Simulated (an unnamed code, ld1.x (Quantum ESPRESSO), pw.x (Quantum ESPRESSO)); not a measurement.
**What a changed setting does to a pw.x run (bcc Mn)**

Potential: norm-conserving Troullier–Martins (Kleinman–Bylander form), ld1.x (Quantum ESPRESSO) 7.5, LDA (PW92); core [Ar], reference 3d5 4s2 4p0; waves: 4s (bound): rc 2.55 bohr; 4p (bound, empty): rc 2.95 bohr; 3d (bound): rc 2.00 bohr; local part: all-electron potential smoothed inside 2.10 bohr (lloc = -1); core correction: a·sin(br)/r model core, default radius (core density twice the valence density).

The reference run (k-mesh 17³, cutoffs 135/540 Ry, Fermi–Dirac 0.01 Ry, mixing_beta 0.4, conv_thr 1e-9, no spin) gives -0.49 GPa at 10.138 Å³/atom, where all-electron LAPW gives 0.21 GPa. This run, with its own iteration cap, changes tot_charge to 3, a wrong or extreme entry chosen on purpose.

```
&control
  calculation='scf', prefix='x', pseudo_dir='./', outdir='./tmp', tstress=.true., disk_io='none'
/
&system
  ibrav=0, nat=1, ntyp=1, ecutwfc=135, ecutrho=540, nbnd=11,
  occupations='smearing', smearing='fd', degauss=0.01, tot_charge=3
/
&electrons
  conv_thr=1e-09, mixing_beta=0.4, electron_maxstep=70
/
ATOMIC_SPECIES
Mn 1.0 Mn.UPF
CELL_PARAMETERS angstrom
  -1.36342347 1.36342347 1.36342347
  1.36342347 -1.36342347 1.36342347
  1.36342347 1.36342347 -1.36342347
ATOMIC_POSITIONS crystal
Mn 0.0000 0.0000 0.0000
K_POINTS automatic
17 17 17 0 0 0
```

```bash
pw.x < Mn.scf.in > Mn.scf.out
```

Q: How does the run end?

A: It converges in 8 iterations; the free energy moves by -41.20 eV/atom and the pressure by -884.84 GPa. The cell is charged against a uniform background, so energy and pressure depend on the zero of the potential and are not those of the crystal.

```
Message from routine setup:
     using ibrav=0 with symmetry is DISCOURAGED, use correct ibrav instead
     lattice parameter (alat)  =       4.4626  a.u.
     unit-cell volume          =      68.4146 (a.u.)^3
     number of electrons       =         4.00
     number of Kohn-Sham states=           11
     kinetic-energy cutoff     =     135.0000  Ry
     charge density cutoff     =     540.0000  Ry
     scf convergence threshold =      1.0E-09
     Exchange-correlation= PW
     number of k points=   165  Fermi-Dirac smearing, width (Ry)=  0.0100
     iteration #  1     ecut=   135.00 Ry     beta= 0.40
     total energy              =     -42.69005997 Ry
     estimated scf accuracy    <       0.35133167 Ry
     iteration #  2     ecut=   135.00 Ry     beta= 0.40
     total energy              =     -42.68989052 Ry
     estimated scf accuracy    <       0.04101340 Ry
     iteration #  3     ecut=   135.00 Ry     beta= 0.40
     total energy              =     -42.69933742 Ry
     estimated scf accuracy    <       0.00147238 Ry
     [... 2 iterations left out ...]
     iteration #  6     ecut=   135.00 Ry     beta= 0.40
     total energy              =     -42.69990824 Ry
     estimated scf accuracy    <       0.00000222 Ry
     iteration #  7     ecut=   135.00 Ry     beta= 0.40
     total energy              =     -42.69990872 Ry
     estimated scf accuracy    <       0.00000001 Ry
     iteration #  8     ecut=   135.00 Ry     beta= 0.40
     the Fermi energy is    11.7942 ev
!    total energy              =     -42.69990872 Ry
     estimated scf accuracy    <          4.6E-10 Ry
     smearing contrib. (-TS)   =      -0.00718128 Ry
     The total energy is F=E-TS. E is the sum of the following terms:
     one-electron contribution =       5.95364654 Ry
     hartree contribution      =       1.87289588 Ry
     xc contribution           =     -15.91367116 Ry
     ewald contribution        =     -34.60559870 Ry
     convergence has been achieved in   8 iterations
          total   stress  (Ry/bohr**3)                   (kbar)     P=    -8853.38
     Message from routine punch:
     Nothing written, as per user request (disk_io='none')
```

The run took about 32 s on one core of a shared host (Neoverse-V2, 192 threads, 742 GiB, load 28).
